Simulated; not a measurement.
**Charge transition levels of C started on an O site in cubic perovskite SrTiO3**

Supercell of 40 atoms (a = 7.783 Å, b = 7.783 Å, c = 7.783 Å, α = 90.00°, β = 90.00°, γ = 90.00°), the single k point (¼, ¼, ¼) without its symmetry partners, the program with PAW and plane waves, without spin–orbit coupling. Each charge state was relaxed with PBEsol; other functionals are single points on PBEsol atoms; where several starts ran, each row takes the lowest. The valence top and gap of the host come from its small cell on a dense mesh, with the band extrema sought between the mesh points, lined up by the mean potential. Energies hold the monopole and alignment terms (assumed dielectric constant 300) and put the Fermi level at the host's valence top.

PBEsol (host gap 1.85 eV):

```
charge  energy less that of q = +1 (eV)  moment (μB)  nearest atoms to the placed atom or the middle of the vacant sites (Å)
   +1*                            0.000          1.0                       O 1.37, Ti 2.08, Ti 2.08, O 2.63, O 2.75, Sr 2.77
    0*                            2.165  0 (no spin)                      O 1.46, Ti 1.96, Ti 2.07, O 2.60, Sr 2.67, Sr 2.67
    −1                            3.920          1.0                      Ti 1.96, Ti 1.98, O 2.69, Sr 2.70, O 2.71, Sr 2.71
    −2                            5.203  0 (no spin)                    Ti 1.89, Ti 1.91, Sr 2.62, Sr 2.71, Sr 2.73, Sr 2.80
```

(1) Where do the PBEsol transition levels lie? A level (q/q′) is [E(q′) − E(q)]/(q − q′).

r²SCAN (host gap 2.29 eV):

| charge | energy less that of q = 0 (eV) | moment (μB) | nearest atoms to the placed atom or the middle of the vacant sites (Å) |
| --- | --- | --- | --- |
| 0 | 0.000 | 2.0 | Ti 2.03, Ti 2.05, Sr 2.70, O 2.70, O 2.71, Sr 2.75 |
| −1 | 1.957 | 1.0 | Ti 1.96, Ti 1.98, O 2.69, Sr 2.70, O 2.71, Sr 2.71 |
| −2 | 3.672 | 0 (no spin) | Ti 1.89, Ti 1.91, Sr 2.62, Sr 2.71, Sr 2.73, Sr 2.80 |

(2) Where do the r²SCAN transition levels lie? A level (q/q′) is [E(q′) − E(q)]/(q − q′).

* the charge sits partly or wholly in a band of the host, so this cell can't place a level with this state, and a match or miss with it says little.

A level within a few tenths of an eV of an edge may be shallow, or near the edge only because that functional's gap is too small. A cell of this size at one k point can't place a shallow carrier.

Semilocal functionals tend to spread a hole or an electron that a hybrid traps.

Each state relaxed from few starts and may have missed a lower structure; the structure can change with the charge, also beyond the atoms listed.

The ideal cubic host may itself distort around the defect, which enters these energies.

By PBEsol the host's top filled band at this k point lies 0.20 eV below the valence top and its lowest empty band 0.56 eV above the conduction edge. A charge in those bands shifts the levels by as much, and the point-charge term doesn't apply to it.

Answers

(1) Among the charges computed, from the valence top: (+1/−2) at 1.73 eV (with a starred state). The state −1 is never the lowest among those computed.

(2) Among the charges computed, from the valence top: (0/−2) at 1.84 eV. The state −1 is never the lowest among those computed.

Wall-clock times, where recorded: PBEsol single point (5 runs), 0.3 to 2.8 s each on 7 to 8 threads, plus one NVIDIA GB300 GPU for 3 of the runs; r2SCAN single point (8 runs), 0.6 to 35 s each on 2 to 8 threads, plus one NVIDIA GB300 GPU for 3 of the runs; PBEsol relaxation (4 runs, 40 atoms), 23 to 44 s each on 7 to 8 threads, plus one NVIDIA GB200 or GB300 GPU for 2 of the runs. They ran on 2 to 8 threads of Arm Neoverse V2 (where recorded), plus one NVIDIA GB200 or GB300 GPU for 8 of the runs. Launch command of the longest: `dft run in.yaml --threads 7 --pin off --max-ram 13300MiB --runs-dir r --events-out ev --progress --plain`. Each time covers all that its run computed. Some machines were shared, and the program was a development build.
